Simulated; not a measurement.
Relaxed sheet of InPCl2 (a trial structure of the chair type):

```
In P Cl
1.0
     4.25357    0.00000    0.00000
    -2.12678    3.68370    0.00000
     0.00000    0.00000   34.52000
In P Cl
1 1 2
Direct
  0.33333 0.66667 0.47596
  0.66667 0.33333 0.45234
  0.33333 0.66667 0.54355
  0.66667 0.33333 0.39229
```

All numbers below come from an electronic-structure code, DFT PBE+D3(BJ), scalar-relativistic, plane waves, PAW. Cutoff 420 eV; k points 9×9×1 on the computed 4-atom cell (Γ-centred); Gaussian smearing, width 0.02 eV; no spin polarisation. The sheet is isolated along c (Coulomb cut-off).

Atoms relax at each strain; stress is positive in compression. Unstrained: gap 1.25 eV, thickness 5.222 Å.

Q: Which strain in the plane gives ΔE (meV/cell) = 18.6, σxx (N/m) = 0.99, σyy (N/m) = 0.99?

A: Biaxial strain of -2 %. Stress that grows in proportion gives ΔE = ½σεA, with A = 15.67 Å² unstrained and both stresses added, so ε is about -1.9 %; positive stress means squeezing. The gap is then 1.50 eV.

An odd mesh misses points on the zone edge, so a gap read on it can be too wide. Gaps are read on the k points sampled, so a band crossing between them can be missed.

Wall-clock times with 4 atoms in the input, where recorded: PBE+D3(BJ) cell relaxation, 51 s; PBE+D3(BJ) relaxation (5 runs), 70 s to 2.3 min each. They ran on one thread (processor not recorded). The times give a sense of scale, and aren't a controlled comparison. The program was a development build.
